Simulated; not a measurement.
All numbers below come from an electronic-structure code, DFT PBE, scalar-relativistic, plane waves, PAW. All cells share a 420 eV cutoff and Γ-centred k meshes spaced at most about 0.3 Å⁻¹ (about 0.25 or finer for metals, 2π included). No spin polarisation.

Temperature and zero-point effects are left out.

Two forms of ScSiS₄ were relaxed alike.

A.

```
CELL_PARAMETERS angstrom
2.46232 -4.49724 0.00000
2.46232 4.49724 0.00000
0.00000 0.00000 5.00335
ATOMIC_POSITIONS crystal
Sc 0.00000 0.00000 0.00000
Si 0.50000 0.50000 0.50000
S 0.63780 0.36220 0.00000
S 0.11797 0.88203 0.50000
S 0.88203 0.11797 0.50000
S 0.36220 0.63780 0.00000
```

B.

```
CELL_PARAMETERS angstrom
3.40758 0.00000 0.00000
0.00000 3.40758 0.00000
0.00000 0.00000 11.02002
ATOMIC_POSITIONS crystal
Sc 0.50000 0.50000 0.50000
Si 0.00000 0.00000 0.00000
S 0.00000 0.00000 0.62187
S 0.50000 0.50000 0.09618
S 0.50000 0.50000 0.90382
S 0.00000 0.00000 0.37813
```

Question: Which form is favoured at zero pressure, and by what margin per atom?

Answer: B is lower, by 10 meV/atom. A has space group Cmmm (No. 65), 18.5 Å³/atom and no gap on its mesh; B has space group P4/mmm (No. 123), 21.3 Å³/atom and no gap. Counting S atoms around Sc and Si (those within 1.25 times the shortest such distance or 1.15 times the sum of covalent radii, 1.27 where that leaves under three; a plus sign parts nearer from farther groups; the shortest distance is added where it exceeds 1.18 times the sum of covalent radii), A has Sc 8+2, Si 8 from 2.7 Å and B has Sc 8, Si 8 from 2.6 Å. A and B both hold S–S pairs. In A, Sc is surrounded by 8 S at 2.72–2.76 Å, 2 S at 3.26 Å and 4 Si at 3.51 Å; around Si lie 8 S at 2.68–2.79 Å, 2 S at 3.44 Å and 4 Sc at 3.51 Å; around S on its first site lie 1 S at 2.48 Å, 2 Sc at 2.76 Å, 2 Si at 2.79 Å, 4 S at 3.18–3.33 Å and 1 Sc at 3.26 Å; 1 more site not described. In B, Sc has 8 S at 2.76 Å and 4 Sc at 3.41 Å; Si is surrounded by 8 S at 2.63 Å; S on its first site is surrounded by 1 S at 2.69 Å and 4 Sc at 2.76 Å; 1 more site not described. Both come from invented guesses. The lowest form computed isn't among them: it has space group P4mm (No. 99), 28.5 Å³/atom and lies 57 meV/atom below the best shown.

The k mesh leaves some 4 meV/atom of noise in the energy of each metallic cell. No dispersion correction is applied, so the spacing and binding between layers, chains or molecules are poorly described (P4/mmm), and this can change margins and order among such cells. In Cmmm, P4/mmm an odd number of electrons in the primitive cell allows no gap without spin; a larger cell or a magnetic state could open one. A magnetic state wasn't ruled out in cells without spin, among them Cmmm, P4/mmm. Cells relaxed within their symmetry can be saddle points. Some structure types and database cells were kept out of the candidates from the start, so a known form may be missing.
